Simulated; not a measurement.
## Notes on LiAlSiPbS4

```
Li Al Pb Si S
1.0
    -3.11039    3.15508    3.68742
     3.13547   -3.17857    3.72801
     3.15618    3.22436   -3.70705
Li Al Pb Si S
1 1 1 1 4
Cartesian
  -0.1141 3.2779 1.9663
  3.1807 0.0792 1.8754
  0.1773 -0.0377 4.0333
  0.0261 0.1426 0.0842
  1.1337 1.3734 1.2644
  -1.8182 1.8888 2.2751
  1.8436 1.9725 4.7485
  4.9867 1.2708 -1.2622
```

Level: r2SCAN, no spin polarisation; 500 eV; 4×4×4 (shifted by 0.5, 0.5, 0 steps) mesh; fermi-dirac occupations (width 0.1 eV); the program, fixed geometry.

Q: Is it stable against the elements?

A: -0.43 eV an atom against the elements' usual phases (free molecules for gases, crystals otherwise, with no correction for O₂ or N₂), so it is bound against them; other compounds may still compete. Relaxing would lower it.

Q: Is the cell too large or too small?

A: The pressure is 8.4 GPa (compression positive), so with the atoms held at these fractions the cell would first expand; the forces are large, so a full relaxation may end otherwise. The principal stresses 5.1, 7.0, 13.2 GPa differ, so its shape would change too.

Q: Which atom feels the largest force, and which way?

A: The largest is on Si4: 1.86 eV/Å, components (-0.90, -1.12, -1.18). It makes 175° with the line to a nearest neighbour, S5 at 2.03 Å, pointing away from it.

Q: Is there a gap?

A: It is a metal, with about 3.8 states/eV a cell as the mean within 0.25 eV of the Fermi level, mostly S p (21 %), Al s (17 %) and Al p (16 %).

Origin: a cell with a point defect, so it need not be a known compound. Caveats: many states at the Fermi level without spin polarisation, so a magnetic state may lie lower; the k mesh is coarse if the cell is a metal; atoms or cell far from equilibrium.

Timing: the run behind this (8 atoms in its input) took 46 s of wall time on 2 threads (processor not recorded). Command: `dft run input.yaml --threads 2 --pin off --max-ram 2560MiB --backend cpu --events-out ev --progress --plain --runs-dir out`. The program was a development build.
